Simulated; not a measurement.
KH (CsCl type), relaxed with r2SCAN in a PAW code: it is cubic, Pm-3m (No. 221); conventional cell a = 3.364 Å, 19.04 Å³ an atom. K is surrounded by 8 H at 2.91 Å; H is surrounded by 8 K at 2.91 Å. The cell was then strained (x, y and z are the cube axes), with the atoms relaxed again; stress is positive in compression. (Calculated; spin-unpolarised; the phase may be known or hypothetical.)

- Uniaxial -2.03 % along z, other directions held: r2SCAN's stress changes by +1.24 GPa along the strain and -0.07 GPa across it.
- Isotropic +0.75 % on every length: the pressure changes by -0.37 GPa, and the HSE06 gap (R → X) goes from 3.195 to 3.162 eV.
- Uniaxial strain of -1.52 % along [111], atoms relaxed: the xy stress changes by +0.075 GPa.

Q: Estimate C₁₁, C₁₂ and the bulk modulus from the uniaxial step.

A: With compression positive, C₁₁ ≈ −Δσ∥/ε = (-1.24)/(-0.0203) = 61 GPa and C₁₂ ≈ (+0.07)/(-0.0203) = -3 GPa; B = (C₁₁ + 2C₁₂)/3 = 18 GPa. A one-sided step carries third-order terms: it reads high by some per cent.

Q: What bulk modulus does the isotropic step give?

A: Δ ln V = 3 ln(1.0075) = +0.0224, so B ≈ −ΔP/Δ ln V = 17 GPa, against 18 GPa from C₁₁ and C₁₂; one-sided steps of finite size carry third-order terms.

Q: Give the volume deformation potential of that gap and its pressure coefficient.

A: a_V = ΔE_g/Δ ln V = (-0.033)/(+0.0224) = -1.47 eV; dE_g/dP = −a_V/B = +89 meV/GPa, with HSE06's gap and r2SCAN's modulus.

Q: Estimate C₄₄.

A: A strain ε along [111] has ε_xy = ε/3 = -0.00507, an engineering shear of 2ε/3, so C₄₄ ≈ −Δσ_xy/(2ε/3) = 7 GPa, atoms relaxed.

The meshes of the hybrids are coarse, so their gaps aren't converged to the digits shown.

Cost: 10 timed runs behind this (inputs of 2 atoms) needed 0.92 to 50 s of wall time each (median 5.9 s), on 2 to 4 threads of Intel Xeon at 2.5 GHz (Skylake/Cascade Lake), where recorded. Among them: r2SCAN single point (4 runs), 0.92 to 5.5 s each on 2 to 4 threads; r2SCAN relaxation, 6.3 s on 2 threads; HSE06 single point (2 runs), 10 to 50 s each on 2 to 4 threads. Each time covers all that its run computed. Some hosts were shared with other jobs. The program was a development build.
